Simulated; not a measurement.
**ScGa3 in the AuCu3-type structure**

The computed numbers are results of PBE with spin–orbit coupling (two-component spinors) in a plane-wave PAW code at 420 eV, 8×8×8 k-mesh, Gaussian smearing of 0.05 eV; PAW files: the program's generated set soft_2.

```
Sc Ga
1.0
     4.12363    0.00000    0.00000
     0.00000    4.12363    0.00000
     0.00000    0.00000    4.12363
Sc Ga
1 3
Direct
  0.00000 0.00000 0.00000
  0.00000 0.50000 0.50000
  0.50000 0.50000 0.00000
  0.50000 0.00000 0.50000
```

The start was a prototype's sites filled with these elements; the Crystallography Open Database holds the compound in this structure.

The cell is relaxed to zero pressure at this level.

The cell has space group Pm-3m (read at 0.01 Å). In it the stress is 0.00, 0.00, 0.00, 0.00, 0.00, 0.00 GPa and the largest force component 0.000 eV/Å. Each change below starts from this cell, without further relaxation. Stress is in GPa, positive in compression, in the order xx, yy, zz, yz, xz, xy; energies are counted from the cell above and are free energies with the smearing's entropy, which match forces and stress in a metal.

One atom was moved along a Cartesian axis, and these forces appeared. Which atom, and about how far?
```tsv
atom	Fx (eV/Å)	Fy	Fz
Sc1	0.414	0.000	0.000
Ga2	0.193	0.000	0.000
Ga3	-0.051	0.000	0.000
Ga4	-0.557	0.000	0.000
```

Atom 4 (Ga) is moved by 0.12 Å along x; the energy changes by 33.3 meV per cell.

What stress follows from an engineering strain of 3 % in xz, atoms carried along?

0.13, -0.06, 0.13, 0.00, -1.32, 0.00 GPa; the energy changes by 9.2 meV per cell.
The change of the stress over the strain gives a clamped-atom stiffness of about 44 GPa for this component.
In a harmonic crystal the energy would rise by V(½Cε² − σ₀ε), with σ₀ the stress of the unstrained cell, = 8.7 meV, close to the run's value; the rest is anharmonic or numerical.

Timing: 3 timed runs behind this (inputs of 4 atoms) took 36 to 77 s of wall time each, on 4 threads of Arm Neoverse V1. Launch command: `dft run input.yaml --threads 4 --pin off --max-ram 7168MiB --backend cpu --events-out ev --progress --plain --runs-dir out`. The hosts were shared, and the program was a development build.
